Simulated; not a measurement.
The calculation used DFT PBE, scalar-relativistic, plane waves, PAW. Settings: cutoff 420 eV, Γ-centred meshes spaced at most about 0.3 Å⁻¹, and about 0.25 Å⁻¹ or finer for metals (2π included), Gaussian smearing. No spin polarisation.

Temperature and zero-point effects are left out.

Two relaxed structures of Na4AlO:

A.

Space group P4/mbm (No. 127). a = 6.143 Å, b = 6.143 Å, c = 7.708 Å, α = 90.00°, β = 90.00°, γ = 90.00°
```
atom  site  symmetry       x       y       z
  Na    4e       4..  0.5000  0.5000  0.2983
  Na    4g      m.2m  0.8081  0.3081  0.0000
  Al    2c      m.mm  0.0000  0.5000  0.5000
   O    2a     4/m..  0.5000  0.5000  0.0000
```

B.

Space group P-3m1 (No. 164). a = 3.577 Å, b = 3.577 Å, c = 13.661 Å, α = 90.00°, β = 90.00°, γ = 120.00°
| atom | site | symmetry | x | y | z |
| --- | --- | --- | --- | --- | --- |
| Na | 2d | 3m. | 0.6667 | 0.3333 | 0.9299 |
| Na | 2d | 3m. | 0.3333 | 0.6667 | 0.6807 |
| Al | 1b | -3m. | 0.0000 | 0.0000 | 0.5000 |
| O | 1a | -3m. | 0.0000 | 0.0000 | 0.0000 |

Task: Which is lower in energy, and by how much?

Result: A is lower, by 24 meV/atom. A has space group P4/mbm (No. 127), 24.2 Å³/atom and no gap on its mesh; B has space group P-3m1 (No. 164), 25.2 Å³/atom and no gap. The denser one is the lower, and pressure would at first widen the difference. In A, around Na on a site of symmetry 4 lie 1 O at 2.30 Å, 5 Na at 3.11–3.20 Å and 4 Al at 3.44 Å; Al has 8 Na at 3.44 Å; around O lie 6 Na at 2.23–2.30 Å; 1 more site not described. In B, around Na on its first site lie 3 O at 2.28 Å, 3 Na at 2.82 Å, 6 Na at 3.58 Å and 3 Na at 3.98 Å; Al has 6 Na at 3.22 Å and 6 Al at 3.58 Å; O is surrounded by 6 Na at 2.28 Å; 1 more site not described. Both come from invented guesses. The lowest form computed isn't among them: it has space group Immm (No. 71), 25.7 Å³/atom and lies 174 meV/atom below the best shown.

The k mesh leaves some 4 meV/atom of noise in the energy of each metallic cell. Cells relaxed within their symmetry can be saddle points. Some candidate types were left out of the draw beforehand, so a known form may be missing.
